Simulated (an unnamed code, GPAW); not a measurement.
**methoxybenzenedithiol between two Ir chains: relaxation, then transmission at several levels**

Aim: the conductance of methoxybenzenedithiol between two Ir chains after relaxation, and whether geometry, basis or functional moves it most.

Program: GPAW 26.7.0 and the unnamed code. Level of theory: unnamed-code plane waves; relaxation of the junction with the lead ends held; PAW set soft_1, in the first sound run; inputs show where later runs differ. Results are calculated unless marked as measured.

### 1. The starting structure

The cell holds 32 atoms: 16 Ir, 2 S, 6 H, 7 C and 1 O. Its edges and angles: a = 12.815 Å, b = 9.340 Å, c = 43.627 Å, α = 90.0°, β = 90.0°, γ = 90.0°. Regions: left lead, 8 atoms (8 Ir); channel, 16 atoms (2 S, 6 H, 7 C and 1 O); right lead, 8 atoms (8 Ir). Vacuum lies along a and b. The structure is stacked along c, and the current runs across the ab planes.

### 2. Relaxation

Transmission follows bond lengths closely, so the atoms between the held lead ends are relaxed first, from a slightly shaken start that lets symmetry break.

Input file input.yaml:

```yaml
crystal:
  lattice:
    - [12.8154943041, 0.0, 0.0]
    - [0.0, 9.3397266693, 0.0]
    - [0.0, 0.0, 43.6267348927]
  atoms:
    - { symbol: Ir, position: [0.5, 0.5, 0.0263599832] }
    - { symbol: Ir, position: [0.5, 0.5, 0.0790799497] }
    - { symbol: Ir, position: [0.5, 0.5, 0.1317999161] }
    - { symbol: Ir, position: [0.5, 0.5, 0.1845198826] }
    - { symbol: Ir, position: [0.5, 0.5, 0.237239849] }
    - { symbol: Ir, position: [0.5, 0.5, 0.2899598155] }
    - { symbol: Ir, position: [0.5021282329, 0.5024135502, 0.3426622204] }
    - { symbol: Ir, position: [0.5015274611, 0.4979090812, 0.3941416947] }
    - { symbol: S, position: [0.4059897418, 0.6136121968, 0.4342637597] }
    - { symbol: H, position: [0.6188167044, 0.5864824236, 0.4536270568] }
    - { symbol: C, position: [0.4673904534, 0.5856061103, 0.4714107907] }
    - { symbol: C, position: [0.573912783, 0.5768112699, 0.4738329758] }
    - { symbol: H, position: [0.3178705121, 0.5750325749, 0.4969328851] }
    - { symbol: C, position: [0.4028839345, 0.5725194108, 0.4978664595] }
    - { symbol: C, position: [0.6194124246, 0.5556242034, 0.5025468938] }
    - { symbol: H, position: [0.7082357067, 0.553096616, 0.5029299541] }
    - { symbol: C, position: [0.457393226, 0.5540327524, 0.5275351195] }
    - { symbol: C, position: [0.559127979, 0.5426554308, 0.529114387] }
    - { symbol: H, position: [0.2495274942, 0.4579400744, 0.539424706] }
    - { symbol: H, position: [0.2672761952, 0.6533854966, 0.543900185] }
    - { symbol: C, position: [0.2839641588, 0.5501733021, 0.552409926] }
    - { symbol: O, position: [0.3967097231, 0.5439073642, 0.5540814093] }
    - { symbol: S, position: [0.6260953676, 0.5143979712, 0.5652239388] }
    - { symbol: H, position: [0.260639849, 0.532589659, 0.575411463] }
    - { symbol: Ir, position: [0.499716572, 0.5044206614, 0.6049139283] }
    - { symbol: Ir, position: [0.4971572287, 0.5010760361, 0.6578486452] }
    - { symbol: Ir, position: [0.5, 0.5, 0.7100401845] }
    - { symbol: Ir, position: [0.5, 0.5, 0.762760151] }
    - { symbol: Ir, position: [0.5, 0.5, 0.8154801174] }
    - { symbol: Ir, position: [0.5, 0.5, 0.8682000839] }
    - { symbol: Ir, position: [0.5, 0.5, 0.9209200503] }
    - { symbol: Ir, position: [0.5, 0.5, 0.9736400168] }
kpoints:
  mp_grid: { grid: [1, 1, 2] }
hamiltonian:
  xc: pbe
  pseudopotentials: { kind: paw, paw: { folder: soft_1 } }
scf:
  occupations: { method: fermi_dirac, width: 0.1 }
relax:
  f_tol: 0.03
  max_steps: 80
  constraints: [{ sites: [0, 1, 2, 3, 4, 5, 26, 27, 28, 29, 30, 31] }]
```

Command:

```console
dft run input.yaml --threads 4 --pin off --max-ram 8192MiB --backend cpu --events-out ev --progress --plain --runs-dir out
```

Numbers of over 12 decimals in the logs are rounded to 6 here.

What it wrote:

```text
Engine: dft, aarch64-unknown-linux-gnu
Pseudopotentials: kind: paw
Pseudopotential: Ir, paw, valence charge 17, recommended cutoff 420 eV (normal), soft_1/Ir.paw
Pseudopotential: S, paw, valence charge 6, recommended cutoff 420 eV (normal), soft_1/S.paw
Pseudopotential: H, paw, valence charge 1, recommended cutoff 420 eV (normal), soft_1/H.paw
Pseudopotential: C, paw, valence charge 4, recommended cutoff 420 eV (normal), soft_1/C.paw
Pseudopotential: O, paw, valence charge 6, recommended cutoff 420 eV (normal), soft_1/O.paw
Functional definition: PBE
  parameter kappa = 0.804
  parameter beta = 0.066725
  exchange = pbe_x(kappa = kappa, mu = beta*pi^2/3)
  correlation = pbe_c(beta = beta)
Crystal: 32 atoms, lattice volume = 5221.824 Å³
Basis set: ecut = 420 eV, 102085 PW (Γ), exchange–correlation on 180×128×600 points (8 copies of the dense FFT grid, shifted against one another)
Bands: 195, of which v1, the nominal top of the filled ones, is band 162 counted from 1 (161 counted from 0)
Symmetry: 1 space group operations
Space group: P1 (ITA 1), of the structure as read, at distance tolerance 1.7e-4 Å
k-points: 2
Non-local potential: Ir, projectors of the file, l = 0: 3, l = 1: 2, l = 2: 2, l = 3: 1
Non-local potential: S, projectors of the file, l = 0: 2, l = 1: 2, l = 2: 1
Non-local potential: H, projectors of the file, l = 0: 2, l = 1: 1
Non-local potential: C, projectors of the file, l = 0: 2, l = 1: 2, l = 2: 1
Non-local potential: O, projectors of the file, l = 0: 2, l = 1: 2, l = 2: 1
PAW form: soft (Blöchl's): semilocal exchange-correlation on the pseudo side does not see the compensation charge
PAW one-centre angular grid: Ir, 590 points (default); XC on 64 Gauss nodes
PAW one-centre angular grid: S, 110 points (default); XC on 64 Gauss nodes
PAW one-centre angular grid: H, 110 points (default); XC on 64 Gauss nodes
PAW one-centre angular grid: C, 110 points (default); XC on 64 Gauss nodes
PAW one-centre angular grid: O, 110 points (default); XC on 64 Gauss nodes
Initial density: superposition of atomic densities (neutral atoms: chi_scale 0, normalization atom)
Initial wavefunctions: pseudopotential atomic-orbital guess
Functional: x = pbe(κ = 0.804, μ = 0.219515), c = pbe(β = 0.066725)
SCF iter   1: F=—  HF=-195161.381672 eV  |F-HF|=—  |Δ(HF+E_count)|=         —  Δρ=2.62e-2  dr2=4.06e1  ethr=3.10e-3  ⟨swp⟩=8.0  Hψ=1670  notcnv=0  defer=3
preconditioner: auto → LDOS  [metal: Δε(μ)=0.031 eV  Ē_g=5.287 eV  σ=0.100 eV  W_gap=0.08  n_scr=456 (ndim 8)  ℏωp=7.0 eV  f_vac=0.792  D(μ)=45.06/eV (n_scr^D=170)  β→1.0]
SCF iter   2: F=—  HF=-195153.901421 eV  |F-HF|=—  |Δ(HF+E_count)|=    7.48e0  Δρ=1.50e-2  dr2=1.35e1  ethr=3.10e-3  ⟨swp⟩=5.5  Hψ=974  notcnv=0  defer=8
SCF iter   3: F=—  HF=-195150.809451 eV  |F-HF|=—  |Δ(HF+E_count)|=    3.09e0  Δρ=3.97e-3  dr2=1.09e0  ethr=3.10e-3  ⟨swp⟩=4.0  Hψ=930  notcnv=0  defer=11
SCF iter   4: F=—  HF=-195150.593342 eV  |F-HF|=—  |Δ(HF+E_count)|=   2.16e-1  Δρ=1.22e-3  dr2=1.12e-1  ethr=3.36e-4  ⟨swp⟩=3.0  Hψ=708  notcnv=0  defer=7
SCF iter   5: F=—  HF=-195150.583944 eV  |F-HF|=—  |Δ(HF+E_count)|=   9.40e-3  Δρ=5.13e-4  dr2=1.95e-2  ethr=3.46e-5  ⟨swp⟩=2.0  Hψ=545  notcnv=0  defer=7
SCF iter   6: F=—  HF=-195150.584989 eV  |F-HF|=—  |Δ(HF+E_count)|=   1.05e-3  Δρ=1.90e-4  dr2=2.89e-3  ethr=6.01e-6  ⟨swp⟩=2.0  Hψ=637  notcnv=0  defer=7
SCF iter   7: F=—  HF=-195150.585249 eV  |F-HF|=—  |Δ(HF+E_count)|=   2.60e-4  Δρ=7.31e-5  dr2=5.70e-4  ethr=8.92e-7  ⟨swp⟩=2.0  Hψ=541  notcnv=0  defer=7
SCF iter   8: F=—  HF=-195150.585319 eV  |F-HF|=—  |Δ(HF+E_count)|=   7.05e-5  Δρ=3.49e-5  dr2=1.41e-4  ethr=1.76e-7  ⟨swp⟩=2.5  Hψ=615  notcnv=0  defer=7
SCF iter   9: F=—  HF=-195150.585337 eV  |F-HF|=—  |Δ(HF+E_count)|=   1.78e-5  Δρ=1.99e-5  dr2=5.36e-5  ethr=4.36e-8  ⟨swp⟩=2.5  Hψ=490  notcnv=0  defer=7
SCF iter  10: F=-195150.585337 eV  HF=-195150.585343 eV  |F-HF|=6.29e-6  |Δ(HF+E_count)|=   5.75e-6  Δρ=9.66e-6  dr2=1.15e-5  ethr=6.94e-9  ⟨swp⟩=4.0  Hψ=1201  notcnv=0
SCF 1 converged in 10 iterations: F = -195150.585337 eV  dr2 = 1.15e-5
  greatest PAW one-centre occupation: 1.000 electrons in one spin orbital (limit 2), on the Ir atom at site 25 (counted from 0), in its partial waves of l = 0
relax step   1: F+E_penalty+E_count = -195150.58533655 eV  Δ(F+E_penalty+E_count) = +0.000e0 eV  max|allowed force component| = 7.023e0 eV/Å  Δτ_max = 0.0000 Å  (10 SCF iters, dr2 threshold 2.25e-5 eV, accepted)
Initial density: handed on by an earlier stage of this run
Initial wavefunctions: those handed on with the density
iter 1 solved again at ethr=3.81e-4 eV; its pass at ethr=3.10e-3 eV (dr2=1.23e0 eV) is discarded
SCF iter   1: F=—  HF=-195151.770563 eV  |F-HF|=—  |Δ(HF+E_count)|=         —  Δρ=5.96e-3  dr2=1.24e0  ethr=3.81e-4  ⟨swp⟩=1.0  Hψ=1626  notcnv=0  defer=5
preconditioner: auto → LDOS  [metal: Δε(μ)=0.035 eV  Ē_g=5.126 eV  σ=0.100 eV  W_gap=0.09  n_scr=456 (ndim 8)  ℏωp=7.1 eV  f_vac=0.809  D(μ)=52.79/eV (n_scr^D=210)  β→1.0]
SCF iter   2: F=—  HF=-195151.656157 eV  |F-HF|=—  |Δ(HF+E_count)|=   1.14e-1  Δρ=2.31e-3  dr2=3.77e-1  ethr=3.81e-4  ⟨swp⟩=3.0  Hψ=845  notcnv=0  defer=5
SCF iter   3: F=—  HF=-195151.566121 eV  |F-HF|=—  |Δ(HF+E_count)|=   9.00e-2  Δρ=9.63e-4  dr2=8.05e-2  ethr=1.16e-4  ⟨swp⟩=3.0  Hψ=701  notcnv=0  defer=9
SCF iter   4: F=—  HF=-195151.551150 eV  |F-HF|=—  |Δ(HF+E_count)|=   1.50e-2  Δρ=2.49e-4  dr2=7.71e-3  ethr=2.49e-5  ⟨swp⟩=2.0  Hψ=537  notcnv=0  defer=9
SCF iter   5: F=—  HF=-195151.550536 eV  |F-HF|=—  |Δ(HF+E_count)|=   6.14e-4  Δρ=1.20e-4  dr2=1.95e-3  ethr=2.38e-6  ⟨swp⟩=2.0  Hψ=521  notcnv=0  defer=9
SCF iter   6: F=—  HF=-195151.550530 eV  |F-HF|=—  |Δ(HF+E_count)|=   6.45e-6  Δρ=4.68e-5  dr2=2.84e-4  ethr=6.03e-7  ⟨swp⟩=2.5  Hψ=598  notcnv=0  defer=10
SCF iter   7: F=-195151.550553 eV  HF=-195151.550563 eV  |F-HF|=9.90e-6  |Δ(HF+E_count)|=   3.29e-5  Δρ=1.81e-5  dr2=3.78e-5  ethr=3.09e-8  ⟨swp⟩=3.0  Hψ=1322  notcnv=0
SCF 2 converged in 7 iterations: F = -195151.550553 eV  dr2 = 3.78e-5
relax step   2: F+E_penalty+E_count = -195151.55055263 eV  Δ(F+E_penalty+E_count) = -9.652e-1 eV  max|allowed force component| = 2.784e0 eV/Å  Δτ_max = 0.1909 Å  (7 SCF iters, dr2 threshold 1.00e-4 eV, accepted)
SCF iter   1: F=—  HF=-195152.024065 eV  |F-HF|=—  |Δ(HF+E_count)|=         —  Δρ=3.54e-3  dr2=4.80e-1  ethr=1.23e-3  ⟨swp⟩=4.0  Hψ=1050  notcnv=0  defer=12
preconditioner: auto → LDOS  [metal: Δε(μ)=0.019 eV  Ē_g=5.131 eV  σ=0.100 eV  W_gap=0.05  n_scr=456 (ndim 8)  ℏωp=7.1 eV  f_vac=0.809  D(μ)=52.80/eV (n_scr^D=210)  β→1.0]
[...]
relax step   9: F+E_penalty+E_count = -195152.93930558 eV  Δ(F+E_penalty+E_count) = -1.869e-2 eV  max|allowed force component| = 6.860e-1 eV/Å  Δτ_max = 0.1999 Å  (8 SCF iters, dr2 threshold 1.22e-5 eV, accepted)
relax step  10: F+E_penalty+E_count = -195152.95222382 eV  Δ(F+E_penalty+E_count) = -1.292e-2 eV  max|allowed force component| = 8.749e-2 eV/Å  Δτ_max = 0.0561 Å  (6 SCF iters, dr2 threshold 1.00e-4 eV, accepted)
relax step  11: F+E_penalty+E_count = -195152.95583680 eV  Δ(F+E_penalty+E_count) = -3.613e-3 eV  max|allowed force component| = 2.412e-2 eV/Å  Δτ_max = 0.0623 Å  (10 SCF iters, accepted)
relax step  12: F+E_penalty+E_count = -195152.95822523 eV  Δ(F+E_penalty+E_count) = -2.388e-3 eV  max|allowed force component| = 5.332e-2 eV/Å  Δτ_max = 0.0816 Å  (10 SCF iters, accepted)
relax step  13: F+E_penalty+E_count = -195152.96050607 eV  Δ(F+E_penalty+E_count) = -2.281e-3 eV  max|allowed force component| = 7.942e-2 eV/Å  Δτ_max = 0.1311 Å  (10 SCF iters, accepted)
relax step  14: F+E_penalty+E_count = -195152.96204649 eV  Δ(F+E_penalty+E_count) = -1.540e-3 eV  max|allowed force component| = 8.842e-2 eV/Å  Δτ_max = 0.0897 Å  (8 SCF iters, dr2 threshold 6.31e-6 eV, accepted)
relax step  15: F+E_penalty+E_count = -195152.96350853 eV  Δ(F+E_penalty+E_count) = -1.462e-3 eV  max|allowed force component| = 4.309e-2 eV/Å  Δτ_max = 0.0542 Å  (7 SCF iters, dr2 threshold 7.82e-6 eV, accepted)
relax step  16: F+E_penalty+E_count = -195152.96360948 eV  Δ(F+E_penalty+E_count) = -1.010e-4 eV  max|allowed force component| = 6.957e-2 eV/Å  Δτ_max = 0.0658 Å  (10 SCF iters, accepted)
relax step  17: F+E_penalty+E_count = -195152.96446024 eV  Δ(F+E_penalty+E_count) = -8.508e-4 eV  max|allowed force component| = 2.447e-2 eV/Å  Δτ_max = 0.0315 Å  (7 SCF iters, dr2 threshold 1.15e-6 eV, accepted)
iter 1 solved again at ethr=2.63e-10 eV; its pass at ethr=3.10e-3 eV (dr2=8.52e-7 eV) is discarded
SCF iter   1: F=—  HF=-195152.964432 eV  |F-HF|=—  |Δ(HF+E_count)|=         —  Δρ=2.83e-6  dr2=8.47e-7  ethr=2.63e-10  ⟨swp⟩=1.0  Hψ=916  notcnv=0  defer=10
preconditioner: auto → LDOS  [metal: Δε(μ)=0.078 eV  Ē_g=5.109 eV  σ=0.100 eV  W_gap=0.19  n_scr=456 (ndim 8)  ℏωp=7.1 eV  f_vac=0.808  D(μ)=48.76/eV (n_scr^D=184)  β→1.0]
SCF iter   2: F=—  HF=-195152.964461 eV  |F-HF|=—  |Δ(HF+E_count)|=   2.87e-5  Δρ=2.11e-6  dr2=3.59e-7  ethr=2.61e-10  ⟨swp⟩=2.0  Hψ=574  notcnv=0  defer=10
SCF iter   3: F=—  HF=-195152.964461 eV  |F-HF|=—  |Δ(HF+E_count)|=   1.03e-7  Δρ=1.61e-6  dr2=1.77e-7  ethr=1.11e-10  ⟨swp⟩=3.0  Hψ=570  notcnv=0  defer=10
SCF iter   4: F=-195152.964461 eV  HF=-195152.964461 eV  |F-HF|=4.77e-9  |Δ(HF+E_count)|=   1.08e-7  Δρ=2.35e-7  dr2=4.39e-9  ethr=3.09e-11  ⟨swp⟩=5.0  Hψ=1169  notcnv=0
SCF 18 converged in 4 iterations: F = -195152.964461 eV  dr2 = 4.39e-9
relax step  18: F+E_penalty+E_count = -195152.96446092 eV  Δ(F+E_penalty+E_count) = -6.768e-7 eV  max|allowed force component| = 2.451e-2 eV/Å  Δτ_max = 0.0000 Å  (4 SCF iters, accepted)
SCF converged after 4 iterations
Free energy (F): -195152.964461 eV
Harris-Foulkes:  -195152.964461 eV  (|F-HF|=4.77e-9)
Internal energy: -195151.420441 eV  (E = F + TS)
E sigma→0 (E₀):  -195152.192451 eV
Entropy (-TS):   -1.544020 eV (-48.251 meV/atom)
Fermi energy:    -3.858558 eV
--- Per-component energies (eV) ---
  E_band       = -9537.411446
  E_kinetic    = 9673.438498
  E_local      = -107217.326653  (includes V_loc(G=0)·N_el)
  E_nonlocal   = 3372.090108
  E_hartree    = 47003.652130
  E_xc         = -4242.956610
  E_vxc        = -4734.616194  (∫ρ·V_xc dr)
  E_paw        = -150342.226741  (= ΣΔE_a)
  E_vpaw       = -4638.301217  (= ΣTr[D̂ρ^β])
  E_aug_tail   = 0.000105  (compensation charges beyond the density's cutoff)
  E_ewald      = 6601.908722
  E_smearing   = -1.544020  (= −TS)
  E_closure    = -0.000000  (closes the sum)
  Σ components = -195152.964461   (vs F -195152.964461, Δ=0.00e0)
--- Forces (eV/Å), atoms counted from 1 ---
  atom   1  Ir    -0.02209066     0.00097478    -0.00026618
  atom   2  Ir    -0.02968399     0.00261357    -0.03011505
  atom   3  Ir     0.03070055    -0.00275496    -0.06462119
  atom   4  Ir    -0.03425438     0.00399084     0.14956343
  atom   5  Ir    -0.40038866     0.05870906     0.11076476
  atom   6  Ir     0.50818941    -0.06561486     0.46704458
  atom   7  Ir    -0.02008847     0.00309760     0.00793368
  atom   8  Ir     0.01541125    -0.00159312     0.02450860
  atom   9  S     -0.01844884     0.00354062    -0.01874398
  atom  10  H      0.00738703    -0.00192346     0.00838046
  atom  11  C      0.01879908    -0.00455019     0.02211718
  atom  12  C     -0.00596058    -0.00576529    -0.01286727
  atom  13  H      0.00863157    -0.00193574    -0.00317393
  atom  14  C     -0.00368280     0.00394492    -0.00863572
  atom  15  C      0.00212273     0.01063077    -0.01040150
  atom  16  H     -0.00303925    -0.00444224     0.00555339
  atom  17  C     -0.00463385     0.00015150     0.00664294
  atom  18  C      0.00939820    -0.01059740     0.01392589
  atom  19  H      0.00803981    -0.00353804    -0.00270928
  atom  20  H      0.00173027     0.00446273    -0.00316581
  atom  21  C     -0.01921932    -0.00216512     0.00136248
  atom  22  O      0.01626773    -0.00009195     0.00186546
  atom  23  S     -0.01929908     0.00147178    -0.00947196
  atom  24  H      0.00130447     0.00093304     0.00005560
  atom  25  Ir     0.01328540     0.00060213    -0.00536609
  atom  26  Ir    -0.01539383     0.00114944     0.01533089
  atom  27  Ir    -0.49100440     0.03446159    -0.50676514
  atom  28  Ir     0.38101747    -0.01873417    -0.10020933
  atom  29  Ir     0.04615766    -0.00427126    -0.15565039
  atom  30  Ir    -0.03925132     0.00458273     0.06372965
  atom  31  Ir     0.03445235    -0.00431852     0.03420455
  atom  32  Ir     0.02353267    -0.00300017    -0.00084100
  max |Σ_I F_I| component: 2.06e-5 eV/Å
--- Relaxed structure (18 steps of the walk, 18 accepted, 0 SCFs on fresh bases) ---
  F+E_penalty+E_count = -195152.96446092 eV   max|allowed force component| = 2.451e-2 eV/Å
  atoms:
    - { symbol: Ir, position: [0.5, 0.5, 0.0263599832] }
    - { symbol: Ir, position: [0.5, 0.5, 0.0790799497] }
    - { symbol: Ir, position: [0.5, 0.5, 0.1317999161] }
    - { symbol: Ir, position: [0.5, 0.5, 0.1845198826] }
    - { symbol: Ir, position: [0.5, 0.5, 0.237239849] }
    - { symbol: Ir, position: [0.5, 0.5, 0.289960] }
    - { symbol: Ir, position: [0.417274, 0.516472, 0.337158] }
    - { symbol: Ir, position: [0.486270, 0.505660, 0.385671] }
    - { symbol: S, position: [0.411700, 0.517901, 0.431494] }
    - { symbol: H, position: [0.634443, 0.490139, 0.458621] }
    - { symbol: C, position: [0.469201, 0.510409, 0.469084] }
    - { symbol: C, position: [0.576040, 0.497166, 0.476700] }
    - { symbol: H, position: [0.314028, 0.529772, 0.488113] }
    - { symbol: C, position: [0.396574, 0.519383, 0.493628] }
    - { symbol: C, position: [0.607129, 0.493108, 0.507245] }
    - { symbol: H, position: [0.690012, 0.483040, 0.512547] }
    - { symbol: C, position: [0.428116, 0.515257, 0.524400] }
    - { symbol: C, position: [0.535947, 0.501819, 0.532116] }
    - { symbol: H, position: [0.222182, 0.446543, 0.529840] }
    - { symbol: H, position: [0.236832, 0.638177, 0.529899] }
    - { symbol: C, position: [0.252792, 0.538934, 0.542643] }
    - { symbol: O, position: [0.361904, 0.523345, 0.548569] }
    - { symbol: S, position: [0.592474, 0.494726, 0.569453] }
    - { symbol: H, position: [0.215594, 0.544071, 0.565182] }
    - { symbol: Ir, position: [0.511116, 0.502739, 0.614020] }
    - { symbol: Ir, position: [0.581396, 0.494240, 0.662458] }
    - { symbol: Ir, position: [0.5, 0.5, 0.7100401845] }
    - { symbol: Ir, position: [0.5, 0.5, 0.762760151] }
    - { symbol: Ir, position: [0.5, 0.5, 0.815480] }
    - { symbol: Ir, position: [0.5, 0.5, 0.8682000839] }
    - { symbol: Ir, position: [0.5, 0.5, 0.920920] }
    - { symbol: Ir, position: [0.5, 0.5, 0.973640] }
```

It took 13 min on 4 threads of Arm Neoverse V1, shared host; peak memory 5.9 GiB; 50 min of CPU time.

This run has no spin polarisation, although Ir can carry a moment.

Relaxation path:

| step | energy less that of the first step (eV) | largest force component (eV/Å) |
| --- | --- | --- |
| 1 | 0.0000 | 7.0232 |
| 2 | -0.9652 | 2.7835 |
| 3 | -1.3610 | 0.5948 |
| 4 | -1.6220 | 0.5127 |
| 5 | -1.8716 | 0.3774 |
| 6 | -2.0737 | 0.5151 |
| 7 | -2.2242 | 0.3703 |
| 8 | -2.3353 | 0.2022 |
| 9 | -2.3540 | 0.6860 |
| 10 | -2.3669 | 0.0875 |
| 11 | -2.3705 | 0.0241 |
| 12 | -2.3729 | 0.0533 |
| 13 | -2.3752 | 0.0794 |
| 14 | -2.3767 | 0.0884 |
| 15 | -2.3782 | 0.0431 |
| 16 | -2.3783 | 0.0696 |
| 17 | -2.3791 | 0.0245 |
| 18 | -2.3791 | 0.0245 |

The atoms that moved most (Å):

| atom | dx | dy | dz | length |
| --- | --- | --- | --- | --- |
| Ir7 | -1.087 | 0.131 | -0.240 | 1.121 |
| Ir26 | 1.080 | -0.064 | 0.201 | 1.100 |
| H10 | 0.200 | -0.900 | 0.218 | 0.947 |
| S9 | 0.073 | -0.894 | -0.121 | 0.905 |
| H16 | -0.234 | -0.654 | 0.420 | 0.812 |
| C12 | 0.027 | -0.744 | 0.125 | 0.755 |
| H20 | -0.390 | -0.142 | -0.611 | 0.739 |
| H24 | -0.577 | 0.107 | -0.446 | 0.738 |

The relaxed structure:

```cif
data_structure
_symmetry_space_group_name_H-M 'P 1'
_symmetry_Int_Tables_number 1
_cell_length_a 12.8155
_cell_length_b 9.3397
_cell_length_c 43.6267
_cell_angle_alpha 90.000
_cell_angle_beta 90.000
_cell_angle_gamma 90.000
_cell_volume 5221.82
loop_
_atom_site_label
_atom_site_type_symbol
_atom_site_fract_x
_atom_site_fract_y
_atom_site_fract_z
_atom_site_occupancy
Ir1 Ir 0.50000 0.50000 0.02636 1
Ir2 Ir 0.50000 0.50000 0.07908 1
Ir3 Ir 0.50000 0.50000 0.13180 1
Ir4 Ir 0.50000 0.50000 0.18452 1
Ir5 Ir 0.50000 0.50000 0.23724 1
Ir6 Ir 0.50000 0.50000 0.28996 1
Ir7 Ir 0.41727 0.51647 0.33716 1
Ir8 Ir 0.48627 0.50566 0.38567 1
S9 S 0.41170 0.51790 0.43149 1
H10 H 0.63444 0.49014 0.45862 1
C11 C 0.46920 0.51041 0.46908 1
C12 C 0.57604 0.49717 0.47670 1
H13 H 0.31403 0.52977 0.48811 1
C14 C 0.39657 0.51938 0.49363 1
C15 C 0.60713 0.49311 0.50724 1
H16 H 0.69001 0.48304 0.51255 1
C17 C 0.42812 0.51526 0.52440 1
C18 C 0.53595 0.50182 0.53212 1
H19 H 0.22218 0.44654 0.52984 1
H20 H 0.23683 0.63818 0.52990 1
C21 C 0.25279 0.53893 0.54264 1
O22 O 0.36190 0.52334 0.54857 1
S23 S 0.59247 0.49473 0.56945 1
H24 H 0.21559 0.54407 0.56518 1
Ir25 Ir 0.51112 0.50274 0.61402 1
Ir26 Ir 0.58140 0.49424 0.66246 1
Ir27 Ir 0.50000 0.50000 0.71004 1
Ir28 Ir 0.50000 0.50000 0.76276 1
Ir29 Ir 0.50000 0.50000 0.81548 1
Ir30 Ir 0.50000 0.50000 0.86820 1
Ir31 Ir 0.50000 0.50000 0.92092 1
Ir32 Ir 0.50000 0.50000 0.97364 1
```

Numbers from this step:

- free energy: -195152.9645 eV
- smearing term TS: 1.544 eV
- symmetry operations: 1

The relaxation lowered the energy of the cell by 2.38 eV.

(Continued in part 2 of 4.)

[Logs are printed without paths, hosts, clocks, repeated set-up lines and the standing remarks that a program may print on its own settings, such as how far it seeks lower states.]

[Hosts, paths, dates, database ids (printed as entryN), source tags and the programs' standing remarks are cut or masked in the printed files.]
